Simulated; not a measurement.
Level of theory: DFT PBE, scalar-relativistic, plane waves, PAW. Cutoff 420 eV, Γ-centred meshes of about 0.25 Å⁻¹ or finer for metals and 0.3 Å⁻¹ for insulators (2π included), Gaussian smearing. These runs have no spin polarisation.

These are static total energies at zero pressure.

Two relaxed structures of ScTi2O2:

A.

```
Sc Ti O
1.0
     3.02491    0.00000    0.00000
    -1.51246    2.61965    0.00000
     0.00000    0.00000   15.03286
Sc Ti O
2 4 4
Direct
  0.33333 0.66667 0.25000
  0.66667 0.33333 0.75000
  0.66667 0.33333 0.07500
  0.66667 0.33333 0.42500
  0.33333 0.66667 0.92500
  0.33333 0.66667 0.57500
  0.00000 0.00000 0.15864
  0.00000 0.00000 0.34136
  0.00000 0.00000 0.65864
  0.00000 0.00000 0.84136
```

B.

```
Sc Ti O
1.0
     3.02448    0.00000    0.00000
    -1.51224    2.61927    0.00000
     0.00000    0.00000    7.54918
Sc Ti O
1 2 2
Direct
  0.00000 0.00000 0.00000
  0.33333 0.66667 0.34618
  0.66667 0.33333 0.65382
  0.33333 0.66667 0.83113
  0.66667 0.33333 0.16887
```

Question: Which is lower in energy, and by how much?

Answer: A is lower, by 48 meV/atom. A has space group P6_3/mmc (No. 194), 11.9 Å³/atom and no gap on its mesh; B has space group P-3m1 (No. 164), 12.0 Å³/atom and no gap. Counting O atoms around Sc and Ti (those within 1.25 times the shortest such distance or 1.15 times the sum of covalent radii, 1.27 where that leaves under three), A and B both have Sc 6, Ti 3. Both come from trial cells of a structure search.

In P-3m1 an odd number of electrons in the primitive cell allows no gap without spin; a larger cell or a magnetic state could open one. Trial moments fell under 0.15 μB along the way in P6_3/mmc and P-3m1; another start might hold them. With atoms moved at random, B (by 54 meV/atom) fell into a lower structure and A came back.

Time and hardware: 4 of the runs behind this (PBE cell relaxation; inputs of 5 to 10 atoms) took 11 to 34 s of wall time each, on one thread of AMD EPYC 9R45 (Zen 5). Launch command: `dft run input.yaml --threads 1 --pin off --max-ram 2560MiB --backend cpu --events-out ev --progress --plain --runs-dir out`. The hosts were shared, so the times are rough. The program was a development build.
